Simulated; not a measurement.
Level of theory: DFT PBE, scalar-relativistic, plane waves, PAW. Settings: cutoff 420 eV, Γ-centred meshes spaced at most about 0.3 Å⁻¹, and about 0.25 Å⁻¹ or finer for metals (2π included), Gaussian smearing. No spin polarisation.

Temperature and zero-point effects are left out.

Two relaxed structures of Zr₂Cl:

A.

```yaml
crystal:
  lattice:
    - [3.14927, 0.00000, 0.00000]
    - [0.00000, 6.04718, 0.00000]
    - [0.00000, 0.00000, 10.59695]
  atoms:
    - { symbol: Zr, position: [0.25000, 0.24709, 0.11940] }
    - { symbol: Zr, position: [0.25000, 0.75291, 0.11940] }
    - { symbol: Zr, position: [0.75000, 0.24709, 0.88060] }
    - { symbol: Zr, position: [0.75000, 0.75291, 0.88060] }
    - { symbol: Cl, position: [0.25000, 0.50000, 0.30989] }
    - { symbol: Cl, position: [0.75000, 0.50000, 0.69011] }
```

B.

```yaml
crystal:
  lattice:
    - [4.91871, 0.00000, 0.00000]
    - [-2.45936, 4.25973, 0.00000]
    - [0.00000, 0.00000, 3.07880]
  atoms:
    - { symbol: Zr, position: [0.33333, 0.66667, 0.20723] }
    - { symbol: Zr, position: [0.66667, 0.33333, 0.79277] }
    - { symbol: Cl, position: [0.00000, 0.00000, 0.00000] }
```

Question: Which form is favoured at zero pressure, and by what margin per atom?

Answer: A is lower, by 208 meV/atom. A has space group Pmma (No. 51), 33.6 Å³/atom and no gap on its mesh; B has space group P-3m1 (No. 164), 21.5 Å³/atom and no gap. Counting Cl atoms around Zr (those within 1.25 times the shortest such distance or 1.15 times the sum of covalent radii), A has Zr 1 and B has Zr 3. Both come from invented guesses. The lowest form computed isn't among them: it has the anti-2H molybdenite type, space group P6_3/mmc (No. 194), 20.4 Å³/atom and lies 0.43 eV/atom below the best shown.

No dispersion correction is applied, so the spacing and binding between layers, chains or molecules are poorly described (Pmma), and this can change margins and order among such cells. In P-3m1 an odd number of electrons in the primitive cell allows no gap without spin; a larger cell or a magnetic state could open one. A magnetic state wasn't ruled out in cells without spin, among them P-3m1. Cells relaxed within their symmetry can be saddle points. Some candidate types were left out of the draw beforehand, so a known form may be missing.
